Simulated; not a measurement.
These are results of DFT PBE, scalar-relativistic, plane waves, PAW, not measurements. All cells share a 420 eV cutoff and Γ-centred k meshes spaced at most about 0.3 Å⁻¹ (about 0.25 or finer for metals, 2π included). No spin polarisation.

All energies are static (0 K, no zero-point motion).

Two relaxed structures of Ga4SbAs3:

A.

```cif
data_structure
_symmetry_space_group_name_H-M 'P-4m2'
_symmetry_Int_Tables_number 115
_cell_length_a 4.1484
_cell_length_b 4.1484
_cell_length_c 11.7293
_cell_angle_alpha 90.000
_cell_angle_beta 90.000
_cell_angle_gamma 90.000
_cell_volume 201.86
loop_
_atom_site_label
_atom_site_type_symbol
_atom_site_symmetry_multiplicity
_atom_site_Wyckoff_symbol
_atom_site_fract_x
_atom_site_fract_y
_atom_site_fract_z
_atom_site_occupancy
Ga1 Ga 2 g 0.50000 0.00000 0.63853 1
Ga2 Ga 2 g 0.00000 0.50000 0.87965 1
Sb1 Sb 1 c 0.50000 0.50000 0.50000 1
As1 As 2 e 0.00000 0.00000 0.75904 1
As2 As 1 b 0.50000 0.50000 0.00000 1
```

B.

```cif
data_structure
_symmetry_space_group_name_H-M 'P3m1'
_symmetry_Int_Tables_number 156
_cell_length_a 4.1352
_cell_length_b 4.1352
_cell_length_c 13.6399
_cell_angle_alpha 90.000
_cell_angle_beta 90.000
_cell_angle_gamma 120.000
_cell_volume 201.99
loop_
_atom_site_label
_atom_site_type_symbol
_atom_site_symmetry_multiplicity
_atom_site_Wyckoff_symbol
_atom_site_fract_x
_atom_site_fract_y
_atom_site_fract_z
_atom_site_occupancy
Ga1 Ga 1 b 0.33333 0.66667 0.50348 1
Ga2 Ga 1 b 0.33333 0.66667 0.98911 1
Ga3 Ga 1 c 0.66667 0.33333 0.26174 1
Ga4 Ga 1 c 0.66667 0.33333 0.74620 1
Sb1 Sb 1 b 0.33333 0.66667 0.18624 1
As1 As 1 b 0.33333 0.66667 0.68705 1
As2 As 1 c 0.66667 0.33333 0.44418 1
As3 As 1 c 0.66667 0.33333 0.93000 1
```

Question: Which form is favoured at zero pressure, and by what margin per atom?

Answer: A is lower, by 17 meV/atom. A has Sb and As ordered on zinc blende sites, space group P-4m2 (No. 115), 25.2 Å³/atom and no gap on its mesh; B has Sb and As ordered on wurtzite sites, space group P3m1 (No. 156), 25.2 Å³/atom and no gap. In A, Ga on its first site is surrounded by 2 As at 2.51 Å and 2 Sb at 2.63 Å; Sb has 4 Ga at 2.63 Å; around As on a site of symmetry 2mm lie 4 Ga at 2.51 Å; 2 more sites not described. In B, around Ga on its first site lie 4 As at 2.50–2.52 Å; around Sb lie 4 Ga at 2.60–2.69 Å; As on its first site is surrounded by 4 Ga at 2.50–2.52 Å; 5 more sites not described. Both come from invented guesses. Shaken at random and relaxed again, A came back.

The k mesh leaves some 4 meV/atom of noise in the energy of each metallic cell. These runs have no spin–orbit coupling, which can matter for Sb. The zero gap of P-4m2, P3m1 may come from the functional, which often closes small gaps. Cells without such a test can be saddle points.
